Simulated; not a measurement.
Input

```yaml
crystal:
  lattice:
    - [3.5251822374, 0.0, 0.0]
    - [-1.7625911187, 3.0528973705, 0.0]
    - [0.0, 0.0, 11.3935805302]
  atoms:
    - { symbol: Pb, position: [1.0, 1.0, 0.0] }
    - { symbol: Pb, position: [1.0, 1.0, 0.5] }
    - { symbol: Pb, position: [0.3333333333, 0.6666666667, 0.25] }
    - { symbol: Pb, position: [0.6666666667, 0.3333333333, 0.75] }
hamiltonian:
  xc: pbe
  pseudopotentials:
    kind: paw
    paw:
      Pb: "pseudopotentials/Pb.paw"
basis:
  ecutwfc: 420
  fft_grid_basis: typed
kpoints:
  mp_grid: { grid: [11, 11, 3], shift: [0, 0, 0] }
magnetization:
  spin_polarized: false
scf:
  occupations: { method: fermi_dirac, width: 0.1 }
  lower_state_search: "off"
output:
  stress: true
  write_density: true
  write_potential: true
  elf: true
  volumetric_format: npy
```

and its output:

```
Engine: dft, x86_64-unknown-linux-gnu
Pseudopotentials: kind: paw
Pseudopotential: Pb, paw, valence charge 14, recommended cutoff 420 eV (normal) 
Functional definition: PBE
  parameter kappa = 0.804
  parameter beta = 0.06672455060314922
  exchange = pbe_x(kappa = kappa, mu = beta*pi^2/3)
  correlation = pbe_c(beta = beta)
Crystal: 4 atoms, lattice volume = 122.618 Å³
Basis set: ecut = 420 eV, 2361 PW (Γ)
Bands: 34, of which v1, the nominal top of the filled ones, is band 28 counted from 1 (27 counted from 0)
Symmetry: 24 space group operations
Space group: P63/mmc (ITA 194), of the structure as read, at distance tolerance 5.0e-5 Å
k-points: 32 of 363
Non-local potential: Pb, projectors of the file, l = 0: 2, l = 1: 2, l = 2: 2, l = 3: 2
PAW form: soft (Blöchl's): semilocal exchange-correlation on the pseudo side does not see the compensation charge
PAW one-centre angular grid: Pb, 590 points (default); XC on 64 Gauss nodes
Initial density: superposition of atomic densities (neutral atoms: chi_scale 0, normalization atom), corrected by the library's trained network
Initial wavefunctions: pseudopotential atomic-orbital guess
Functional: x = pbe(κ = 0.804, μ = 0.2195149727645171), c = pbe(β = 0.06672455060314922)
SCF iter   1: F=—  HF=-47625.628012 eV  |F-HF|=—  |Δ(HF+E_count)|=         —  Δρ=6.50e-4  dr2=1.60e-3  ethr=1.77e-3  ⟨swp⟩=8.5  Hψ=5564  notcnv=0
SCF iter   2: F=—  HF=-47625.627703 eV  |F-HF|=—  |Δ(HF+E_count)|=   3.09e-4  Δρ=4.40e-4  dr2=7.62e-4  ethr=2.86e-6  ⟨swp⟩=2.2  Hψ=2140  notcnv=0
SCF iter   3: F=—  HF=-47625.627652 eV  |F-HF|=—  |Δ(HF+E_count)|=   5.10e-5  Δρ=1.50e-4  dr2=2.87e-5  ethr=1.36e-6  ⟨swp⟩=2.0  Hψ=1263  notcnv=0
SCF iter   4: F=—  HF=-47625.627647 eV  |F-HF|=—  |Δ(HF+E_count)|=   5.78e-6  Δρ=7.88e-5  dr2=6.44e-6  ethr=5.13e-8  ⟨swp⟩=2.9  Hψ=2044  notcnv=0
SCF iter   5: F=—  HF=-47625.627647 eV  |F-HF|=—  |Δ(HF+E_count)|=   3.24e-7  Δρ=1.45e-5  dr2=2.84e-7  ethr=1.15e-8  ⟨swp⟩=2.0  Hψ=1960  notcnv=0
SCF iter   6: F=-47625.627647 eV  HF=-47625.627647 eV  |F-HF|=2.88e-8  |Δ(HF+E_count)|=   4.99e-8  Δρ=7.41e-6  dr2=5.33e-8  ethr=1.79e-10  ⟨swp⟩=10.5  Hψ=7858  notcnv=0
SCF 1 converged in 6 iterations: F = -47625.627647 eV  dr2 = 5.33e-8
SCF converged after 6 iterations
Free energy (F): -47625.627647 eV
Harris-Foulkes:  -47625.627647 eV  (|F-HF|=2.88e-8)
Internal energy: -47625.550022 eV  (E = F + TS)
E sigma→0 (E₀):  -47625.588834 eV
Entropy (-TS):   -0.077625 eV (-19.406 meV/atom)
Fermi energy:    10.831734 eV
--- Per-component energies (eV) ---
  E_band       = -155.683901
  E_kinetic    = 1155.723379
  E_local      = -4089.376395  (includes V_loc(G=0)·N_el)
  E_nonlocal   = 1398.280576
  E_hartree    = 1624.432209
  E_xc         = -883.119176
  E_vxc        = -530.011013  (∫ρ·V_xc dr)
  E_paw        = -41622.382818  (= ΣΔE_a)
  E_vpaw       = -1339.178440  (= ΣTr[D̂ρ^β])
  E_aug_tail   = 0.000191  (compensation charges beyond the density's cutoff)
  E_ewald      = -5209.107989
  E_smearing   = -0.077625  (= −TS)
  E_closure    = 0.000000  (closes the sum)
  Σ components = -47625.627647   (vs F -47625.627647, Δ=0.00e0)
--- Stress (GPa, compression-positive) ---
        1.555387      -0.000000       0.000000
       -0.000000       1.555387      -0.000000
        0.000000      -0.000000       2.046635
  P = ⅓ Tr σ = 1.7191 GPa (17.191 kbar)
--- Band table (eV; the first three rows and the last of 32) ---
  k-point 0: bands = ["-6.3009", "-6.2841", "-6.2723", "-6.2723", "-6.2708", "-6.2670", "-6.2639", "-6.2639", "-6.2472", "-6.2472", "-6.2230", "-6.2230", "-6.1589", "-6.1589", "-6.1143", "-6.1143", "-6.0742", "-6.0742", "-6.0121", "-6.0121", "-0.8722", "0.3253", "0.3429", "2.7845", "6.6737", "11.6557", "11.6588", "16.1994", "16.1994", "17.0020", "17.0020", "17.0536", "17.0536", "18.0199"]
  k-point 1: bands = ["-6.2975", "-6.2895", "-6.2687", "-6.2672", "-6.2672", "-6.2671", "-6.2575", "-6.2575", "-6.2520", "-6.2520", "-6.2343", "-6.2343", "-6.1496", "-6.1496", "-6.1299", "-6.1299", "-6.0520", "-6.0520", "-6.0235", "-6.0235", "-0.7376", "-0.3337", "1.2329", "2.2278", "7.5160", "9.3622", "14.2122", "16.3033", "16.3033", "16.5973", "16.5973", "16.8079", "17.4979", "17.4979"]
  k-point 2: bands = ["-6.2958", "-6.2911", "-6.2735", "-6.2686", "-6.2676", "-6.2604", "-6.2554", "-6.2524", "-6.2349", "-6.2296", "-6.2158", "-6.2050", "-6.1716", "-6.1638", "-6.1127", "-6.1118", "-6.0806", "-6.0752", "-6.0260", "-6.0103", "-0.7333", "0.4614", "0.4789", "2.8873", "6.8374", "11.7158", "11.7222", "14.7001", "15.6312", "15.6804", "15.7468", "16.6577", "16.6852", "16.9769"]
  k-point 31: bands = ["-6.3352", "-6.3349", "-6.2921", "-6.2658", "-6.2422", "-6.2236", "-6.2080", "-6.1796", "-6.1736", "-6.1573", "-6.1359", "-6.1283", "-6.1158", "-6.1084", "-6.0796", "-6.0782", "-6.0363", "-6.0200", "-6.0095", "-6.0051", "3.3104", "3.4349", "3.7355", "3.8040", "8.0493", "8.1193", "8.7539", "9.0469", "9.5539", "9.9549", "10.3071", "11.1746", "12.7362", "13.5520"]
```

Command:

```sh
dft run input.yaml --threads 1 --pin off --max-ram 3584MiB --backend cpu --events-out ev --progress --plain --runs-dir out
```

On 1 thread of Intel(R) Xeon(R) Platinum 8259CL CPU @ 2.50GHz (Skylake/Cascade Lake) (shared host) this took about 13 s of wall time and 13 s of CPU time.
